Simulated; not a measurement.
Theory: DFT PBE, scalar-relativistic, plane waves, PAW. Cutoff 420 eV, Γ-centred meshes of about 0.25 Å⁻¹ or finer for metals and 0.3 Å⁻¹ for insulators (2π included), Gaussian smearing. No spin polarisation.

Relaxed structures of Hf2C5, with energies over the first row. Coordination counts C atoms around Hf (those within 1.25 times the shortest such distance or 1.15 times the sum of covalent radii; a plus sign parts nearer from farther groups; a slash parts the counts of unlike sites).

```tsv
#	form	sites	V (Å³/atom)	coordination	ΔE (meV/atom)
1	C2	Hf 4c; C 4c, 4c, 2b	12.0	Hf 8	0
2	C2/m	Hf 4i; C 2a, 8j	10.6	Hf 10	416
```

A further structure, relaxed alike:

```
Hf C
1.0
     4.18553    0.00000    0.00000
     0.00000    4.97308    0.00000
     0.00000    0.00000    7.26067
Hf C
4 10
Direct
  0.00000 0.00000 0.69614
  0.00000 0.00000 0.30386
  0.50000 0.50000 0.68356
  0.50000 0.50000 0.31644
  0.50000 0.00000 0.50000
  0.66975 0.50000 0.00000
  0.83170 0.75101 0.00000
  0.66729 0.00000 0.00000
  0.83170 0.24899 0.00000
  0.33271 0.00000 0.00000
  0.16830 0.75101 0.00000
  0.33026 0.50000 0.00000
  0.16830 0.24899 0.00000
  0.00000 0.50000 0.50000
```

Question: Place it among the others.

Answer: It falls between rows 1 and 2, 324 meV/atom above row 1, with space group Pmmm (No. 47) and 10.8 Å³/atom. Counting C atoms around Hf, this cell has Hf 4+6/8+2 and row 1 has Hf 8. This cell holds C–C nets (shortest 1.40 Å); row 1 holds C–C units of three or more atoms (shortest 1.31 Å). Hf on its first site has 8 C at 2.53–2.63 Å, 1 Hf at 2.85 Å and 2 C at 2.87 Å; Hf on its second site has 4 C at 2.40–2.48 Å, 1 Hf at 2.67 Å and 6 C at 2.82–2.96 Å; around C on a site of symmetry mmm lie 4 Hf at 2.53 Å, 4 Hf at 2.82 Å and 4 C at 3.25 Å; around C on a site of symmetry 2mm lie 3 C at 1.42 Å and 2 Hf at 2.40 Å; 3 more sites not described.

Even the lowest cell shown lies +0.04 eV/atom against the elements' standard structures at this level. These runs have no spin–orbit coupling, which can matter for Hf. Cells relaxed within their symmetry can be saddle points. Some structure types and database cells were kept out of the candidates from the start, so a known form may be missing.

Wall times, where recorded: PBE cell relaxation (3 runs, 7 to 14 atoms), 5.4 to 9.7 min each on one thread; PBE phonon run, 8.6 min on 3 threads. They ran on Intel Xeon Platinum 8259CL (Skylake/Cascade Lake). Launch command of the longest: `dft run input.yaml --threads 1 --pin off --max-ram 2560MiB --backend cpu --events-out ev --progress --plain --runs-dir out`. This isn't a like-for-like benchmark. The hosts were shared, so the times are rough. The program was a development build.
